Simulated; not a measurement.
# LaO (rock salt type): equation of state with several potentials

How well do these 2 set-ups agree on the equation of state of LaO (rock salt type)? Each computes the energy at a row of volumes. Set-ups: unnamed code, hand-made PAW, 1050 eV, 11×11×11 mesh; all-electron LAPW, Dirac semicore, 11×11×11 mesh.

Level of theory: r2SCAN, no spin polarisation. Program: an electronic-structure code (development builds). All values are calculated. No log is printed, since none was kept. The inputs are rebuilt from the settings on record.

**1. The structure**

Conventional cell: a = 5.077 Å, b = 5.077 Å, c = 5.077 Å, α = 90.00°, β = 90.00°, γ = 90.00°. La (atom 1) is surrounded by 6 O at 2.54 Å. O (atom 2) has 6 La at 2.54 Å as nearest neighbours.

```
CELL_PARAMETERS angstrom
0.00000 2.53827 2.53827
2.53827 0.00000 2.53827
2.53827 2.53827 0.00000
ATOMIC_POSITIONS crystal
La 0.00000 0.00000 0.00000
O 0.50000 0.50000 0.50000
```

**2. Hand-made PAW, 1050 eV, 11×11×11 mesh**

The input at 16.354 Å³/atom; the other volumes, 15.84, 16.87, 17.39, 17.90 Å³/atom, scale the cell vectors.

input.yaml

```yaml
crystal:
  lattice:
    - [0.0, 2.538273258537, 2.538273258537]
    - [2.538273258537, 0.0, 2.538273258537]
    - [2.538273258537, 2.538273258537, 0.0]
  atoms:
    - { symbol: La, position: [0, 0, 0] }
    - { symbol: O, position: [0.5, 0.5, 0.5] }
kpoints:
  mp_grid: { grid: [11, 11, 11] }
hamiltonian:
  xc: r2scan
  pseudopotentials: { kind: paw, source: dft }
scf:
  occupations: { method: fermi_dirac, width: 0.1 }
  convergence: { dr2_threshold: "1e-9 eV" }
  max_iter: 300
output:
  forces: true
  stress: true
basis:
  xc_grid: 2
```

The library behind this input held hand-made PAW files, and the run resolved its cutoff to 1050 eV.

The run is started by

```console
dft run input.yaml --threads 1
```

Values read from the outputs:

| volume (Å³/atom) | free energy (eV/cell) | from the lowest (meV/atom) | pressure (GPa) | SCF cycles |
| --- | --- | --- | --- | --- |
| 15.837 | -6865.1681 | 42.12 | 11.93 | 9 |
| 16.354 | -6865.2266 | 12.84 | 6.39 | 10 |
| 16.870 | -6865.2523 | 0.00 | 1.70 | 10 |
| 17.387 | -6865.2501 | 1.09 | -2.27 | 10 |
| 17.903 | -6865.2243 | 13.99 | -5.64 | 11 |

volume (Å³/atom), energy (meV/atom) and a bar:
```
    15.84       42.1 ##############################
    16.35       12.8 #########
    16.87        0.0 
    17.39        1.1 #
    17.90       14.0 ##########
```

Fit (Birch–Murnaghan, third order): V₀ 17.081 Å³/atom, B₀ 133.2 GPa, B₀′ 4.47.

**3. All-electron LAPW, Dirac semicore, 11×11×11 mesh**

The input at 16.354 Å³/atom; the other volumes, 15.84, 16.87, 17.39, 17.90 Å³/atom, scale the cell vectors.

input.yaml, as its differences from that of step 2:

```diff
@@ -12,3 +12,8 @@
   xc: r2scan
-  pseudopotentials: { kind: paw, source: dft }
+  pseudopotentials:
+    kind: all_electron
+    nuclear_model: point
+    lapw: { basis_error: "0.25 meV" }
+    relativity: scalar
+    dirac_shells: { La: ["4p", "4d"] }
 scf:
@@ -20,3 +25 @@
   stress: true
-basis:
-  xc_grid: 2
```

The run is started by

```console
dft run input.yaml --threads 2
```

Values read from the outputs:

| volume (Å³/atom) | free energy (eV/cell) | from the lowest (meV/atom) | pressure (GPa) | SCF cycles |
| --- | --- | --- | --- | --- |
| 15.837 | -233301.9002 | 41.81 | 11.87 | 17 |
| 16.354 | -233301.9584 | 12.71 | 6.35 | 17 |
| 16.870 | -233301.9838 | 0.00 | 1.67 | 18 |
| 17.387 | -233301.9814 | 1.20 | -2.29 | 17 |
| 17.903 | -233301.9555 | 14.16 | -5.65 | 17 |

volume (Å³/atom), energy (meV/atom) and a bar:
```
    15.84       41.8 ##############################
    16.35       12.7 #########
    16.87        0.0 
    17.39        1.2 #
    17.90       14.2 ##########
```

A third-order Birch–Murnaghan fit gives V₀ = 17.077 Å³/atom, B₀ = 133.1 GPa, B₀′ = 4.46.

**4. Results**

| set-up | V₀ (Å³/atom) | B₀ (GPa) | B₀′ | V₀ from the reference (%) |
| --- | --- | --- | --- | --- |
| unnamed code, hand-made PAW, 1050 eV, 11×11×11 mesh | 17.081 | 133.2 | 4.47 | +0.02 |
| unnamed code, all-electron LAPW, Dirac semicore, 11×11×11 mesh | 17.077 | 133.1 | 4.46 | reference |

Against the reference, hand-made PAW, 1050 eV, 11×11×11 mesh is off by +0.02 % in volume. The bulk moduli lie within 0.2 % of it. The functional is one and the same, so what differs is numerical: datasets, cores, basis and, where the labels differ, the mesh. The free energies tabled above have each set-up's own zero; only the curves compare.
